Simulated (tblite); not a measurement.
Settings test, tblite on ZrS2

Simulated with tblite 0.8.0. This is a test of settings. The cell was built from a prototype and was relaxed with r2SCAN in plane waves (unnamed code). Not every such cell is a known phase. All runs are without spin polarisation.

Space group Fm-3m (No. 225), cubic; conventional cell a = 6.257 Å, 20.41 Å³ an atom. Zr has 8 S at 2.71 Å; S has 4 Zr at 2.71 Å.

The base run uses GFN1-xTB on a cluster of 96 atoms.

```python
import json
from ase import Atoms
from ase.build import make_supercell
from ase.units import Bohr, GPa, Hartree
from tblite.interface import Calculator

atoms = Atoms(['Zr', 'S', 'S'],
              cell=[[0.0, 3.12836439, 3.12836439], [3.12836439, 0.0, 3.12836439], [3.12836439, 3.12836439, 0.0]],
              scaled_positions=[[0.0, 0.0, 0.0], [0.25, 0.25, 0.25], [0.75, 0.75, 0.75]],
              pbc=True)
cluster = make_supercell(atoms, [[-2, 2, 2], [2, -2, 2], [2, 2, -2]])
calc = Calculator('GFN1-xTB', cluster.numbers, cluster.positions / Bohr, lattice=cluster.cell[:] / Bohr, periodic=cluster.pbc)
calc.set('temperature', 0.02 / Hartree)
calc.set('max-iter', 150)
res = calc.singlepoint()
levels = res.get('orbital-energies') * Hartree
nv = round(res.get('orbital-occupations').sum() / 2)
cells = len(cluster) // len(atoms)
out = {'energy_per_cell': res.get('energy') * Hartree / cells, 'homo': levels[nv - 1], 'lumo': levels[nv],
       'stress': (-res.get('virial') * Hartree / cluster.get_volume() / GPa).tolist(), 'charges': res.get('charges')[:len(atoms)].tolist(), 'electrons': 2 * nv / cells}
json.dump(out, open('results.json', 'w'))
for key, value in out.items():
    print(key, value)
```

Command: `python run.py`. It took 28 s on 1 thread of Intel(R) Xeon(R) 6975P-C (Granite Rapids), with other jobs on the host, peak memory 0.19 GiB.

It converged with no gap at the points read and a pressure of 0.18 GPa (positive in compression). xTB was fitted to molecules, so gaps, charges and pressures of solids can be far off.

Each further run moved one setting: temperature (electronic temperature in eV); accuracy (scale of the thresholds); mixer-damping (damping of the charge mixer); cluster (size of the cluster in conventional cells). Changes are from the base run, which isn't itself converged in every setting; energies of another Hamiltonian, functional, basis or charge aren't compared, and those at a high electronic temperature are mostly its entropy term.

| setting | how it ended | gap change (eV) | energy change (meV/atom) | pressure change (GPa) | time (s) |
| --- | --- | --- | --- | --- | --- |
| temperature = 0.1 | converged | 0.11 | -24.8 | -0.40 | 23 |
| accuracy = 0.01 | converged | 0.00 | 0.0 | 0.00 | 37 |
| mixer-damping = 0.1 | converged | 0.00 | 0.0 | 0.00 | 25 |
| temperature = 2.0 (poor on purpose) | converged | 2.54 | -4880.1 | 13.64 | 16 |
| cluster = 1x1x1 (poor on purpose) | converged | 0.05 | 696.9 | 4.10 | 0.96 |

accuracy = 0.01 changes nothing that matters here. mixer-damping = 0.1 changes nothing that matters here.

Spin-orbit coupling is left out.
